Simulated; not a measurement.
BeSe: frozen-core PAW against all-electron methods

```
Be Se
1.0
     0.00000    2.45977    2.45977
     2.45977    0.00000    2.45977
     2.45977    2.45977    0.00000
Be Se
1 1
Direct
  0.00000 0.00000 0.00000
  0.50000 0.50000 0.50000
```

Atom numbers follow the list: Be1, Se2.

The structure comes from a relaxation in the same program, started in the rocksalt type, and has space group Fm-3m. Whether it is a known phase or the ground state wasn't checked.

Levels of theory: DFT, PBE, PAW with the program's default frozen-core files, scalar-relativistic; DFT, PBE, all-electron PAW with datasets made for the crystal, scalar-relativistic; DFT, PBE, all-electron LAPW, scalar-relativistic.

For PAW: a Γ-centred 14×14×14 k mesh, Fermi–Dirac smearing of 0.05 eV, cutoff 420 eV, no spin polarisation. The crystal-made all-electron datasets (AE datasets) take a cutoff of 200 eV at this cell. LAPW targets a basis error of 1 meV/atom. The runs share mesh, smearing and spin set-up. Plane-wave (PAW) pressures include the program's estimate of the Pulay term.

Stress and pressure are positive in compression.

Levels count from the Fermi level.

```
                      quantity     PAW  AE datasets    LAPW
                pressure (GPa)    0.00         0.01    0.02
highest filled level at Γ (eV)  -0.466       -0.466  -0.466
  lowest empty level at Γ (eV)   3.307        3.309   3.309
highest filled level at X (eV)  -0.078       -0.077  -0.077
  lowest empty level at X (eV)   3.947        3.945   3.945
highest filled level at W (eV)  -4.194       -4.194  -4.194
  lowest empty level at W (eV)   4.114        4.115   4.115
```

PAW's pressure differs from the LAPW value by -0.02 GPa.

Timing: 3 timed runs behind this (inputs of 2 atoms) took 12 to 21 s of wall time each, on one thread (processor not recorded). The program was a development build.
